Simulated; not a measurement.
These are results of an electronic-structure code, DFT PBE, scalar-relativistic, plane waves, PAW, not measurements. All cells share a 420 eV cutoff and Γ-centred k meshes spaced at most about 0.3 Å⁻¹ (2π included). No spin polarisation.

Temperature and zero-point effects are left out.

Compare these two cells of Zn3CdS4, each relaxed at this level.

A.

Space group Pmn2_1 (No. 31). a = 7.860 Å, b = 6.803 Å, c = 6.436 Å, α = 90.00°, β = 90.00°, γ = 90.00°
```
atom  site  symmetry       x       y       z
  Zn    4b         1  0.7509  0.6643  0.5005
  Zn    2a       m..  0.0000  0.1739  0.5018
  Cd    2a       m..  0.5000  0.1646  0.5027
   S    4b         1  0.2370  0.3418  0.3676
   S    2a       m..  0.0000  0.8389  0.4004
   S    2a       m..  0.5000  0.8114  0.3689
```

B.

Space group Pmm2 (No. 25). a = 3.917 Å, b = 7.876 Å, c = 5.574 Å, α = 90.00°, β = 90.00°, γ = 90.00°
```csv
atom,site,symmetry,x,y,z
Zn,2h,m..,0.5000,0.2595,0.4995
Zn,1b,mm2,0.0000,0.5000,0.9990
Cd,1a,mm2,0.0000,0.0000,0.9981
S,1c,mm2,0.5000,0.0000,0.2864
S,2g,m..,0.0000,0.2651,0.7380
S,1d,mm2,0.5000,0.5000,0.2414
```

Question: Which is lower in energy, and by how much?

Answer: A is lower, by 4 meV/atom. A has Zn and Cd ordered on wurtzite sites, space group Pmn2_1 (No. 31), 21.5 Å³/atom and a gap of 1.74 eV on its mesh; B has Zn and Cd ordered on zinc blende sites, space group Pmm2 (No. 25), 21.5 Å³/atom and a gap of 1.64 eV. In A, around Zn on a site of symmetry 1 lie 4 S at 2.36–2.38 Å; around Cd lie 4 S at 2.55–2.56 Å; around S on a site of symmetry 1 lie 3 Zn at 2.35–2.37 Å and 1 Cd at 2.55 Å; 3 more sites not described. In B, Zn on a site of symmetry m is surrounded by 4 S at 2.36–2.38 Å; Cd has 4 S at 2.53–2.54 Å; S on a site of symmetry mm2 has 2 Zn at 2.36 Å and 2 Cd at 2.53 Å; 3 more sites not described. Both come from invented guesses. Shaken at random and relaxed again, B came back. Checks on B: phonons real on a 2×1×1 q mesh, imaginary between its points (to 15i cm⁻¹, which can come from the interpolation).

Kohn–Sham gaps at this level usually fall short of measured ones. Cells without such a test can be saddle points.
